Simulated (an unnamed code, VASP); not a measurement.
Two plane-wave programs on Ge2N

INCAR

```
SYSTEM = Ge2N
PREC = Accurate
ENCUT = 600
EDIFF = 1E-6
ISMEAR = 0
SIGMA = 0.1
LREAL = .False.
LASPH = .True.
NELM = 80
ALGO = Normal
ISIF = 3
LWAVE = .False.
LCHARG = .False.
GGA = PE
IBRION = 2
NSW = 90
EDIFFG = -0.04
```

KPOINTS

```
regular mesh
0
Gamma
  6 6 4
  0 0 0
```

File POSCAR:

```
Ge2N
1.0
    3.4939173548      0.0000000000      0.0000000000
   -1.7469586774      3.0258211880      0.0000000000
    0.0000000000      0.0000000000      3.7725021273
Ge N
2 1
Direct
    0.3333333333      0.6666666667      0.5000000000
    0.6666666667      0.3333333333      0.5000000000
    0.0000000000      0.0000000000      0.0000000000
```

Input for the unnamed code:

```yaml
crystal:
  lattice:
    - [3.4939173548, 0.0, 0.0]
    - [-1.7469586774, 3.025821188, 0.0]
    - [0.0, 0.0, 3.7725021273]
  atoms:
    - { symbol: Ge, position: [0.3333333333, 0.6666666667, 0.5] }
    - { symbol: Ge, position: [0.6666666667, 0.3333333333, 0.5] }
    - { symbol: "N", position: [0.0, 0.0, 0.0] }
basis:
  ecutwfc: 420
kpoints:
  mp_grid: { grid: [6, 6, 4] }
hamiltonian:
  xc: pbe
scf:
  occupations: { method: gaussian, width: 0.1 }
  lower_state_search: "off"
output:
  forces: true
  stress: true
  eigenvalues: true
relax:
  adjacent_minimum: "off"
  f_tol: 0.04
  max_steps: 70
  cell: { stress_tol: 0.4 }
```

Alike in both runs: task relaxation of cell and atoms; functional PBE; k mesh 6 × 6 × 4; occupations gaussian, width 0.1 eV; no spin polarisation.

|  | VASP | unnamed code |
| --- | --- | --- |
| version | VASP 6.6.1 | unnamed code |
| potentials or method | VASP PAW PBE potentials, release 64 (Ge_d, N) | scalar-relativistic, plane waves, PAW |
| plane-wave cutoff (eV) | 600 | 420 |
| valence electrons in the cell | 33 | 33 |

```tsv
	VASP	unnamed code	unnamed code less VASP
gap on the k mesh at the Fermi level, each at its own relaxed structure (eV)	none	none	-
relaxed volume (Å³/atom)	15.37	15.44	+0.069
relaxed cell length with the largest relative difference (Å)	4.169	4.182	+0.0129
energy change over the relaxation (meV/atom)	-1162	-1171	-8.5
```

A gap of «none» marks a metal or a gap that the smearing closes.

Caveats: the k mesh is coarse (spacing up to 0.42 Å⁻¹), so the values aren't converged; the volume moved by over 15 % (VASP).

Run times:

- unnamed code: 18 s of wall time on 1 thread of an Arm Neoverse V1, started by `dft run input.yaml --threads 1 --pin off --max-ram 2560MiB --backend cpu --events-out ev --progress --plain --runs-dir out`.

Each run was timed once on a shared host, so it is rough. The unnamed code's time covers its whole relaxation, of 13 steps. The unnamed code was a development build. These times show the scale of the cost.
